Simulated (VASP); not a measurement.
A run of VASP 6.6.1 is set up as follows.

The input INCAR:

```
SYSTEM = MgSe
ALGO = Fast
EDIFF = 1E-7
ENCUT = 520
GGA = PE
ISIF = 2
ISMEAR = -1
LASPH = .True.
LCHARG = .False.
LREAL = .False.
LWAVE = .False.
NBANDS = 11
NELM = 60
PREC = Accurate
SIGMA = 0.03
```

KPOINTS

```
k-points
0
Gamma
  10 10 10
  0 0 0
```

The input POSCAR:

```
MgSe
1.0
    0.0000000000      2.9727506406      2.9727506406
    2.9727506406      0.0000000000      2.9727506406
    2.9727506406      2.9727506406      0.0000000000
Mg Se
1 1
Direct
    0.0000000000      0.0000000000      0.0000000000
    0.2500000000      0.2500000000      0.2500000000
```

Potentials or basis: VASP PAW PBE potentials, release 64 (Mg, Se).

Command:

```console
$ cat potpaw_PBE.64/Mg/POTCAR potpaw_PBE.64/Se/POTCAR > POTCAR
$ mpirun -np 1 vasp_std > vasp.out
```

Problem. Estimate the pressure.

Solution. 1.1 GPa.

Problem. Estimate the band gap on the k mesh.

Solution. 2.64 eV, direct.

Timing: the PBE single point behind this (2 atoms in its input) took 11 s of wall time on one MPI rank of Intel Xeon 6975P-C (Granite Rapids). The host was shared with other jobs, which can slow a run.
